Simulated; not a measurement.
**Relaxing Ca₃Sc**

Level of theory: DFT PBE, scalar-relativistic, plane waves, PAW. Cutoff 420 eV, Γ-centred k mesh, Gaussian smearing, no spin polarisation in the final step.

Ca₃Sc was placed on the BiF3 (D0_3) structure type (Fm-3m, No. 225), with Sc in place of Bi, Ca in place of F, at a guessed volume.

```
CELL_PARAMETERS angstrom
0.00000 3.90130 3.90130
3.90130 0.00000 3.90130
3.90130 3.90130 0.00000
ATOMIC_POSITIONS crystal
Ca 0.50000 0.50000 0.50000
Ca 0.25000 0.25000 0.25000
Ca 0.75000 0.75000 0.75000
Sc 0.00000 0.00000 0.00000
```

Cell and atoms relax at zero pressure; the relaxation can't lower the symmetry of the start. After a coarse first stage the cell is made exact in the group found at 0.06 Å.

Energies over the elements count from the elements' standard structures at the same level, with no empirical corrections.

(1) What does it relax into?

(2) What are its volume, energy, density and gap?

Answers

(1) It keeps Fm-3m (No. 225). The result has the BiF3 (D0_3) structure. Conventional cell: a = 8.321 Å. Ca on Wyckoff site b (1 atom of the primitive cell) is coordinated by 8 Ca at 3.60 Å and 6 Sc at 4.16 Å; around Ca on Wyckoff site c (2 atoms of the primitive cell) lie 4 Ca at 3.60 Å, 4 Sc at 3.60 Å and 6 Ca at 4.16 Å; around Sc lie 8 Ca at 3.60 Å and 6 Ca at 4.16 Å.

Space group Fm-3m (No. 225). a = 8.321 Å, b = 8.321 Å, c = 8.321 Å, α = 90.00°, β = 90.00°, γ = 90.00°
```csv
atom,site,symmetry,x,y,z
Ca,4b,m-3m,0.5000,0.0000,0.0000
Ca,8c,-43m,0.2500,0.7500,0.7500
Sc,4a,m-3m,0.0000,0.0000,0.0000
```

(2) The volume per atom is 36.01 Å³ and the density is 1.90 g/cm³. The energy over the elements is 0.20 eV/atom. The gap on the 10×10×10 mesh is 0 eV (a metal).

The final run used a 10×10×10 mesh on its 4-atom cell and 0.10 eV smearing. For metals, differences of a few meV/atom aren't resolved. Symmetry constrained the relaxation, so the result can be a saddle point.

Cost: 3 runs of about 0.91 core-minutes in all, on Arm Neoverse V1 (shared hosts).